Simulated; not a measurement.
# Charge transition levels of C started on a Sr site in rocksalt SrO

Supercell of 64 atoms (a = 10.245 Å, b = 10.245 Å, c = 10.245 Å, α = 90.00°, β = 90.00°, γ = 90.00°), the single k point (¼, ¼, ¼) without its symmetry partners, the program with PAW and plane waves, without spin–orbit coupling. Each charge state was relaxed with PBEsol; other functionals are single points on PBEsol atoms; where several starts ran, each row takes the lowest. The valence top and gap of the host come from its small cell on a dense mesh, with the band extrema sought between the mesh points, lined up by the mean potential. Energies hold the monopole and alignment terms (assumed dielectric constant 14.5) and put the Fermi level at the host's valence top.

PBEsol (host gap 3.20 eV):

| charge | energy less that of q = +2 (eV) | moment (μB) | nearest atoms to the placed atom or the middle of the vacant sites (Å) |
| --- | --- | --- | --- |
| +2 | 0.000 | 0 (no spin) | O 1.30, O 1.30, O 1.30, Sr 2.93, Sr 2.93, Sr 2.93 |
| +1 | 3.606 | 1.0 | O 1.27, O 1.27, O 2.83, O 2.84, Sr 3.01, Sr 3.33 |
| 0 | 5.476 | 0 (no spin) | O 1.19, O 2.74, O 2.75, O 2.76, O 2.77, Sr 3.35 |
| −1 | 8.037 | 1.0 | O 1.26, Sr 2.87, Sr 2.87, Sr 2.93, Sr 2.98, O 3.03 |

(1) Where do the PBEsol transition levels lie? A level (q/q′) is [E(q′) − E(q)]/(q − q′).

HSE06 (host gap 4.79 eV):

| charge | energy less that of q = +2 (eV) | moment (μB) | nearest atoms to the placed atom or the middle of the vacant sites (Å) |
| --- | --- | --- | --- |
| +2 | 0.000 | 0 (no spin) | O 1.30, O 1.30, O 1.30, Sr 2.93, Sr 2.93, Sr 2.93 |
| +1 | 4.664 | 1.0 | O 1.27, O 1.27, O 2.83, O 2.84, Sr 3.01, Sr 3.33 |
| 0 | 7.550 | 0 (no spin) | O 1.19, O 2.74, O 2.75, O 2.76, O 2.77, Sr 3.35 |
| −1 | 10.972 | 1.0 | O 1.26, Sr 2.87, Sr 2.87, Sr 2.93, Sr 2.98, O 3.03 |

(2) Where do the HSE06 transition levels lie? A level (q/q′) is [E(q′) − E(q)]/(q − q′).

(3) By HSE06 the formation energies against the elements at the valence top are 0.29 eV (q = +2), 4.95 eV (q = +1), 7.84 eV (q = 0), 11.27 eV (q = −1). Which of these states is stable with the Fermi level 3.59 eV above the valence top?

Each state relaxed from few starts and may have missed a lower structure; the structure can change with the charge, also beyond the atoms listed.

The alignment term reaches 0.52 eV here, and the levels are uncertain by a good part of that.

## Answers

(1) Among the charges computed, from the valence top: (+2/−1) at 2.68 eV. The states +1, 0 are never the lowest among those computed.

(2) Among the charges computed, from the valence top: (+2/−1) at 3.66 eV. The states +1, 0 are never the lowest among those computed.

(3) E(q) + q·E_F gives 7.47 eV (q = +2), 8.54 eV (q = +1), 7.84 eV (q = 0), 7.68 eV (q = −1), so q = +2 (charges beyond the list could lie lower).

The +2 state is best read as carbonate on the Sr site: carbon has given up its four valence electrons and binds three lattice oxygens at 1.30 Å. Added electrons reduce the carbon and break C–O bonds, and the distances and charges suggest a CO₂⁻-like radical at +1, a CO-like unit at 0 and a CO⁻-like radical at −1, where the extra electron probably enters the C–O π* orbital and lengthens the bond from 1.19 to 1.26 Å.

This rebonding explains why +1 is skipped: the gain from converting carbonate to CO outweighs the cost of pairing electrons. Both functionals put the +2/−1 crossing high in the gap, so the defect acts as a deep electron trap rather than a shallow donor. The absence of a neutral window is less secure than that of +1, since the neutral state lies only slightly above the crossing.

Wall times: PBEsol single point (6 runs), 0.3 to 30 s each on 7 to 8 threads, plus one NVIDIA GB300 GPU for 3 of the runs; PBEsol relaxation (4 runs, 64 atoms), 9.9 to 35 s each on one NVIDIA GB200 or GB300 GPU, with 8 threads; HSE06 single point (10 runs), 3.9 s to 7.2 min each on 2 to 8 threads, plus one NVIDIA GB200 or GB300 GPU for 6 of the runs. They ran on 2 to 8 threads of Arm Neoverse V2 (where recorded), plus one NVIDIA GB200 or GB300 GPU for 13 of the runs. The times give a sense of scale, and aren't a controlled comparison. Some machines were shared, so the times are rough. The program was a development build.
